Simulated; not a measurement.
# fluorite-structured LaSe2

Level of theory: DFT, PBE, scalar-relativistic, no spin polarisation; plane waves to 420 eV with PAW datasets, Γ-centred 8×8×8 mesh, 0.05 eV Gaussian smearing. The datasets are the program's generated set soft_2.

```yaml
crystal:
  lattice:
    - [0.00000, 3.57159, 3.57159]
    - [3.57159, 0.00000, 3.57159]
    - [3.57159, 3.57159, 0.00000]
  atoms:
    - { symbol: La, position: [0.00000, 0.00000, 0.00000] }
    - { symbol: Se, position: [0.25000, 0.25000, 0.25000] }
    - { symbol: Se, position: [0.75000, 0.75000, 0.75000] }
```

The cell came from substitution into a structure type; whether the compound takes it is for experiment to say.

The cell above was scaled in volume, its shape and atoms being fixed by the lattice's symmetry. Energies are counted from the cell above.

Cell and atoms are those of this level's equilibrium.

```tsv
V (Å³/atom)	ΔE (meV/atom)	P from the stress (GPa)
28.703	16.21	3.27
29.158	8.34	2.29
29.766	2.00	1.08
30.373	0.00	0.00
30.981	1.91	-0.98
31.588	7.36	-1.87
32.499	21.42	-3.04
33.411	41.64	-4.04
```

Q: Do the energies and the pressures agree? Compare −ΔE/ΔV between neighbouring points (1 meV/Å³ = 0.1602 GPa) with the mean of their pressures.

A: 
| interval (Å³/atom) | −ΔE/ΔV (GPa) | mean P (GPa) |
| --- | --- | --- |
| 28.70 to 29.16 | 2.8 | 2.8 |
| 29.16 to 29.77 | 1.7 | 1.7 |
| 29.77 to 30.37 | 0.5 | 0.5 |
| 30.37 to 30.98 | -0.5 | -0.5 |
| 30.98 to 31.59 | -1.4 | -1.4 |
| 31.59 to 32.50 | -2.5 | -2.5 |
| 32.50 to 33.41 | -3.6 | -3.5 |
They differ by 0.02 GPa at most.

Q: What do the two routes give for V0, B0 and B0′?

A: A third-order Birch–Murnaghan fit of the energies: V0 = 30.37 Å³/atom, B0 = 52 GPa, B0′ = 4.1. A polynomial of P in ln V, with B = −dP/d ln V at P = 0: V0 = 30.37 Å³/atom, B0 = 52 GPa, B0′ = 4.1.

B0·V0 = 51.6 GPa × 30.37 Å³ = 9.78 eV/atom sets the scale: near the minimum ΔE ≈ ½ B0 V0 x², with x = V/V0 − 1, and a pressure of 0.5 GPa squeezes the volume by about 1 %. At the ends of the curve: x = −5.5 % predicts 14.7 meV/atom and the run gives 16.2; x = +10.0 % predicts 49.0 meV/atom and the run gives 41.6. Compression costs more and expansion less than the parabola says, since the crystal stiffens as it shrinks; B0′ measures that.

Spin–orbit coupling, which matters for such heavy elements, is left out. The cell is a metal with an odd number of electrons, and spin polarisation wasn't tried. A displaced or strained copy of the relaxed cell lay 0.5 meV/atom lower, so on this mesh the structure isn't a minimum; in a metal a finer mesh can change so small a difference.

Run times: 9 of the runs behind this (PBE single point; inputs of 3 atoms) took 2.2 to 14 s of wall time each (median 2.3 s), on 2 threads of Arm Neoverse V1. Launch command: `dft run input.yaml --threads 2 --pin off --max-ram 2662MiB --backend cpu --events-out ev --progress --plain --runs-dir out`. The hosts were shared, so the times are rough. The program was a development build.
